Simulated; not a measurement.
input.yaml

```yaml
crystal:
  lattice:
    - [14.0, 0.0, 0.0]
    - [0.0, 14.4, 0.0]
    - [0.0, 0.0, 14.8]
  atoms:
    - { symbol: Pt, position: [0.5, 0.5, 0.5], spin: 0.01 }
  symmetry: { detect: false, time_reversal: true }
hamiltonian:
  xc: lda
  pseudopotentials:
    kind: paw
    paw:
      Pt: "pseudopotentials/Pt.paw"
basis:
  ecutwfc: 420
  fft_grid_basis: typed
kpoints:
  mp_grid: { grid: [1, 1, 1], shift: [0, 0, 0] }
magnetization:
  spin_polarized: true
scf:
  occupations: { method: fermi_dirac, width: 0.01 }
```

and its output:

```
Warning: the record states the generating functional pbe (its physics header spells it `PBE`), which answers neither for hamiltonian.xc's functional nor for the lda family's — results may be inconsistent (PPs are generated against a specific XC)
Engine: dft, x86_64-unknown-linux-gnu
Pseudopotentials: kind: paw
Pseudopotential: Pt, paw, valence charge 18, recommended cutoff 420 eV (normal) 
Functional definition: SPW92
  exchange = slater_x
  correlation = pw_c
Crystal: 1 atoms, lattice volume = 2983.680 Å³
Basis set: ecut = 420 eV, 58327 PW (Γ)
Bands: 14, of which v1, the nominal top of the filled ones, is band 9 counted from 1 (8 counted from 0)
Symmetry: 1 space group operations
k-points: 1
Non-local potential: Pt, projectors of the file, l = 0: 3, l = 1: 2, l = 2: 2, l = 3: 1
PAW form: soft (Blöchl's): semilocal exchange-correlation on the pseudo side does not see the compensation charge
PAW frozen core: Pt, regenerated for the run's functional, and the local potential with it (the file was generated under x = pbe(κ = 0.804, μ = 0.2195149727645171), c = pbe(β = 0.06672455060314922))
PAW one-centre angular grid: Pt, 590 points (default); XC on 64 Gauss nodes
Initial density: superposition of atomic densities (neutral atoms: chi_scale 0, normalization atom)
Starting moments: Σ|m| = 0.01 μB on 1 of 1 site
Initial wavefunctions: pseudopotential atomic-orbital guess
Functional: x = slater, c = lda
iter 1 solved again at ethr=1.53e-4 eV; its pass at ethr=3.10e-3 eV (dr2=2.76e-2 eV) is discarded
SCF iter   1: F=—  HF=-12237.666580 eV  |F-HF|=—  |Δ(HF+E_count)|=         —  Δρ=3.27e-3 (↑3.27e-3 ↓2.61e-3)  dr2=2.75e-2  dr2_m=2.35e-1  M=0.919 μB ∫|m|=0.919 μB  β_m=0.30  ethr=1.53e-4  ⟨swp⟩=1.0  Hψ=224  notcnv=0
Mixer restart at iter 1: flushing history
SCF iter   2: F=—  HF=-12237.680213 eV  |F-HF|=—  |Δ(HF+E_count)|=   1.36e-2  Δρ=3.17e-3 (↑3.17e-3 ↓3.01e-3)  dr2=2.88e-3  dr2_m=2.62e-1  M=1.734 μB ∫|m|=1.735 μB  β_m=0.65  ethr=1.53e-4  ⟨swp⟩=3.0  Hψ=46  notcnv=0
spin=Collinear: Resta preconditioning applied to the charge; magnetization (m = ρ↑ − ρ↓) channel mixes plain (no charge-response kernel on spin).
SCF iter   3: F=—  HF=-12237.790922 eV  |F-HF|=—  |Δ(HF+E_count)|=   1.11e-1  Δρ=2.29e-3 (↑1.73e-3 ↓2.29e-3)  dr2=4.29e-2  dr2_m=1.06e-1  M=1.983 μB ∫|m|=1.983 μB  β_m=0.82  ethr=1.60e-5  ⟨swp⟩=3.5  Hψ=63  notcnv=0
SCF iter   4: F=—  HF=-12237.885753 eV  |F-HF|=—  |Δ(HF+E_count)|=   9.48e-2  Δρ=1.67e-3 (↑1.67e-3 ↓1.16e-3)  dr2=1.92e-1  dr2_m=2.36e-2  M=1.996 μB ∫|m|=1.997 μB  β_m=0.63  ethr=1.60e-5  ⟨swp⟩=5.5  Hψ=95  notcnv=0
SCF iter   5: F=—  HF=-12237.867751 eV  |F-HF|=—  |Δ(HF+E_count)|=   1.80e-2  Δρ=6.28e-4 (↑2.15e-4 ↓6.28e-4)  dr2=1.77e-2  dr2_m=3.25e-3  M=2.000 μB ∫|m|=2.001 μB  β_m=0.63  ethr=1.60e-5  ⟨swp⟩=3.5  Hψ=87  notcnv=0
SCF iter   6: F=—  HF=-12237.867062 eV  |F-HF|=—  |Δ(HF+E_count)|=   6.89e-4  Δρ=3.37e-4 (↑3.25e-4 ↓3.37e-4)  dr2=5.31e-4  dr2_m=2.91e-3  M=2.000 μB ∫|m|=2.001 μB  β_m=0.82  ethr=1.60e-5  ⟨swp⟩=4.0  Hψ=67  notcnv=0
...
SCF iter  19: F=—  HF=-12237.885892 eV  |F-HF|=—  |Δ(HF+E_count)|=   8.75e-7  Δρ=5.41e-6 (↑7.80e-7 ↓5.41e-6)  dr2=1.94e-7  dr2_m=2.40e-7  M=2.000 μB ∫|m|=2.003 μB  β_m=0.85  ethr=6.98e-9  ⟨swp⟩=2.0  Hψ=44  notcnv=0
SCF iter  20: F=—  HF=-12237.885892 eV  |F-HF|=—  |Δ(HF+E_count)|=   1.11e-7  Δρ=1.22e-6 (↑2.17e-7 ↓1.22e-6)  dr2=3.04e-8  dr2_m=1.01e-8  M=2.000 μB ∫|m|=2.003 μB  β_m=0.77  ethr=1.08e-9  ⟨swp⟩=2.5  Hψ=48  notcnv=0
SCF iter  21: F=—  HF=-12237.885892 eV  |F-HF|=—  |Δ(HF+E_count)|=   4.78e-9  Δρ=4.72e-7 (↑1.34e-7 ↓4.72e-7)  dr2=3.09e-9  dr2_m=1.84e-9  M=2.000 μB ∫|m|=2.003 μB  β_m=0.84  ethr=1.69e-10  ⟨swp⟩=2.5  Hψ=52  notcnv=0
SCF iter  22: F=—  HF=-12237.885892 eV  |F-HF|=—  |Δ(HF+E_count)|=   2.15e-9  Δρ=2.86e-7 (↑4.77e-8 ↓2.86e-7)  dr2=7.03e-10  dr2_m=6.97e-10  M=2.000 μB ∫|m|=2.003 μB  β_m=0.92  ethr=1.71e-11  ⟨swp⟩=2.0  Hψ=40  notcnv=0
iter 23 did not close the SCF: its close was put off for the exchange–correlation potential of the local minority spin (scf_convergence_deferred on its scf_iter line)
SCF iter  23: F=-12237.885892 eV  HF=-12237.885892 eV  |F-HF|=6.52e-9  |Δ(HF+E_count)|=   1.67e-9  Δρ=1.28e-6 (↑2.22e-8 ↓1.28e-6)  dr2=1.79e-8  dr2_m=1.13e-8  M=2.000 μB ∫|m|=2.003 μB  β_m=0.96  ethr=3.90e-12  ⟨swp⟩=1.0  Hψ=83  notcnv=0
iter 24 met the thresholds in force, and the SCF goes on: an eigenvalue changes by 1.15 meV, over its tolerance of 1.00 meV (output.eigenvalues, Limitations)
SCF iter  24: F=-12237.885892 eV  HF=-12237.885892 eV  |F-HF|=9.86e-10  |Δ(HF+E_count)|=   1.12e-7  Δρ=4.54e-7 (↑2.96e-8 ↓4.54e-7)  dr2=2.53e-9  dr2_m=1.41e-9  M=2.000 μB ∫|m|=2.003 μB  β_m=0.75  ethr=3.90e-12  ⟨swp⟩=1.0  Hψ=79  notcnv=0
SCF iter  25: F=-12237.885892 eV  HF=-12237.885892 eV  |F-HF|=6.73e-11  |Δ(HF+E_count)|=  9.46e-11  Δρ=1.34e-7 (↑4.25e-9 ↓1.34e-7)  dr2=1.81e-10  dr2_m=1.22e-10  M=2.000 μB ∫|m|=2.003 μB  ethr=3.90e-12  ⟨swp⟩=1.0  Hψ=70  notcnv=0
SCF 1 converged in 25 iterations: F = -12237.885892 eV  dr2 = 1.81e-10
iteration 25: the least curvature of the free energy that was read at this close is 0.003 (0.220 in the run's own bands): near zero (its residual is 0.001), and the free energy falls along no way that was tried (none was if the reading's last walks met no value under 0.05)
smearing (spin ↓): bands 7 to 8 share 1.001 electrons (they would hold 1.000 with every lower band full and every higher one empty; bands counted from 0; each is filled to between 0.5004 and 0.5004 of a full level; at each k-point the levels lie within 1.1e-6 eV, against a smearing width of 0.0100 eV). The entropy term TS of this state is 0.0139 eV
SCF converged after 25 iterations
an eigenvalue changed by more than its tolerance at an iteration that met the thresholds in force, so the SCF went on 1 time: the last check found none over its tolerance
Magnetization: 2.0000 μB (10.0000 up, 8.0000 down)
Absolute magnetization: 2.0016 μB (∫|ρ↑−ρ↓|, with the PAW one-centre terms)
Spin contamination: 0.0003 ħ² per cell (⟨S²⟩ above its minimum at these occupations)
Per-site moments (μB) at R_I (Å): [(1.99999340740407, 5.775)]
Free energy (F): -12237.885892 eV
Harris-Foulkes:  -12237.885892 eV  (|F-HF|=6.73e-11)
Internal energy: -12237.871951 eV  (E = F + TS)
E sigma→0 (E₀):  -12237.878922 eV
Entropy (-TS):   -0.013941 eV (-13.941 meV/atom)
Fermi energy:    -5.721016 eV
--- Per-component energies (eV) ---
  E_band       = -601.956144
  E_kinetic    = 638.034455
  E_local      = -5531.766229  (includes V_loc(G=0)·N_el)
  E_nonlocal   = 212.772243
  E_hartree    = 2335.357866
  E_xc         = -253.359674
  E_vxc        = -293.604055  (∫ρ·V_xc dr)
  E_paw        = -9179.986140  (= ΣΔE_a)
  E_vpaw       = -298.108456  (= ΣTr[D̂ρ^β])
  E_aug_tail   = 0.000177  (compensation charges beyond the density's cutoff)
  E_ewald      = -459.388518
  E_core_change = 0.463869  (= ΣΔE_core)
  E_smearing   = -0.013941  (= −TS)
  E_closure    = -0.000000  (closes the sum)
  Σ components = -12237.885892   (vs F -12237.885892, Δ=0.00e0)
--- Band table (eV) ---
  k-point 0 ↑: bands = ["-102.0811", "-56.3026", "-56.3026", "-56.3026", "-6.7563", "-6.7563", "-6.4308", "-6.4308", "-6.4308", "-6.1601", "-1.0063", "-1.0056", "-1.0046", "0.0278"]
  k-point 0 ↓: bands = ["-101.6358", "-55.7459", "-55.7459", "-55.7459", "-5.8026", "-5.8026", "-5.8026", "-5.7210", "-5.7210", "-5.3116", "-0.5216", "-0.5196", "-0.5173", "0.0522"]
```

Run time: the run behind this took 49 s (wall time) on 2 threads (processor not recorded). The program was a development build.
